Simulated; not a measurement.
A series in volume per atom on Hf

Results calculated with a development build, not measured. Equation of state of a cubic crystal from periodic Kohn-Sham density functional theory without spin; pressure corrected for the finite basis.

Cell of the first row (space group Fm-3m, No. 225):
```
CELL_PARAMETERS angstrom
0.00000 2.19710 2.19710
2.19710 0.00000 2.19710
2.19710 2.19710 0.00000
ATOMIC_POSITIONS crystal
Hf 0.00000 0.00000 0.00000
```

Settings of every row: formula Hf; structure type fcc; functional PBE; spin treatment none; k mesh 42x42x42; occupation method fermi-dirac; occupation width 0.061225619 eV; wave cutoff 420 eV; datasets soft-1 PAW; density cutoff ratio 4.

Limits: a cubic model structure, not a phase known at ambient conditions; no spin-orbit coupling, which can matter with elements this heavy.

| row | volume per atom (Å³) | energy above lowest point (meV/atom) | pressure (GPa) |
| --- | --- | --- | --- |
| 1 | 21.213 | 27.89 | 6.928 |
| 2 | 21.664 | 11.98 | 4.405 |
| 3 | 22.115 | ? | ? |
| 4 | 22.567 | 0 | -0.024 |
| 5 | 23.018 | 2.84 | -1.966 |
| 6 | 23.469 | 10.93 | -3.749 |
| 7 | 23.921 | 23.83 | -5.386 |

Question: what energy above lowest point and pressure should row 3 give?

Worked fit of energy above lowest point. Take u = (V_r/V)^(2/3) − 1 with V_r = 22.793 Å³ an atom, which is twice the finite (Eulerian) strain; such expansions in the strain, on which the Birch-Murnaghan equation of state is built, carry the rest volume and the bulk modulus. The shown rows have u = 0.04906, 0.03445, 0.00667, -0.00653, -0.0193, -0.03169. Least squares give energy above lowest point = 0.741 − 217.76 × u + 15962.6 × u² − 4979 × u³ meV/atom; a parabola predicts inner rows, each left out in turn, worse (root mean square 0.1 against 0.0066 meV/atom). The rows lie off it by 0.00, 0.00, 0.00, -0.01, 0.00, 0.00. Its lowest point lies at u = 0.0068, or V = 22.56 Å³ an atom, and the curvature there gives the bulk modulus at fixed shape and fractions, B = (4/9)(1 + u)² E″(u)/V = 101 GPa. The withheld row has u = 0.02034, so the fit gives 0.741 − 217.76 × (0.02034) + 15962.6 × (0.02034)² − 4979 × (0.02034)³ = 2.87 meV/atom.

The calculation gave 2.88 meV/atom. The fit lies 0.01 meV/atom (0.036 % of the column's range) below it, one unit of the last digit.

Worked fit of pressure. Take u = (V_r/V)^(2/3) − 1 with V_r = 22.793 Å³ an atom, which is twice the finite (Eulerian) strain; such expansions in the strain, on which the Birch-Murnaghan equation of state is built, carry the rest volume and the bulk modulus. The shown rows have u = 0.04906, 0.03445, 0.00667, -0.00653, -0.0193, -0.03169. Least squares give pressure = −1.0187 + 147.065 × u + 296.37 × u² + 153.6 × u³ GPa; a parabola predicts inner rows, each left out in turn, worse (root mean square 0.0034 against 0.0019 GPa). The rows lie off it by 0.000, -0.001, 0.001, 0.000, -0.001, 0.000. The pressure vanishes at u = 0.0068, or V = 22.56 Å³ an atom, and there the bulk modulus at fixed shape and fractions is B = −V dP/dV = (2/3)(1 + u) dP/du = 101 GPa. The withheld row has u = 0.02034, so the fit gives −1.0187 + 147.065 × (0.02034) + 296.37 × (0.02034)² + 153.6 × (0.02034)³ = 2.097 GPa.

The calculation gave 2.094 GPa. The fit lies 0.003 GPa (0.024 % of the column's range) above it; its largest miss of a shown row is 0.001 GPa.
